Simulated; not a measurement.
Method: DFT PBE, scalar-relativistic, plane waves, PAW. Cutoff 420 eV, Γ-centred meshes of about 0.25 Å⁻¹ or finer for metals and 0.3 Å⁻¹ for insulators (2π included), Gaussian smearing. No spin polarisation.

This relaxed TaH cell comes from a structure search over trial cells.

```yaml
crystal:
  lattice:
    - [1.75394, -2.41747, 0.00000]
    - [1.75394, 2.41747, 0.00000]
    - [0.00000, 0.00000, 4.88089]
  atoms:
    - { symbol: Ta, position: [0.50000, 0.00000, 0.50000] }
    - { symbol: Ta, position: [0.00000, 0.50000, 0.00000] }
    - { symbol: H, position: [0.00000, 0.00000, 0.25000] }
    - { symbol: H, position: [0.00000, 0.00000, 0.75000] }
```

Q: Is this structure dynamically stable?

A: As far as tested, yes. The phonons on a 4×4×2 q mesh of the computed 4-atom cell show no imaginary mode. (Phonon run: 12×12×8 k mesh, Gaussian smearing of 0.10 eV.) After random moves of the atoms it relaxes back. The optical modes at Γ run from 112 to 1481 cm⁻¹, and the highest mode on the mesh lies at 1483 cm⁻¹. Ta has 4 H at 1.93 Å and 8 Ta at 2.99–3.01 Å; around H lie 4 Ta at 1.93 Å. The phonon run warned that its eigensolver hadn't fully converged.

These runs have no spin–orbit coupling, which can matter for Ta. Phonons of metals hang on the k mesh and the smearing.

Wall times, where recorded: PBE cell relaxation (4 atoms), 44 s on one thread; PBE phonon run, 22 min on 3 threads. They ran on Intel Xeon Platinum 8259CL (Skylake/Cascade Lake). The times give a sense of scale, and aren't a controlled comparison. The hosts were shared with other jobs. The program was a development build.
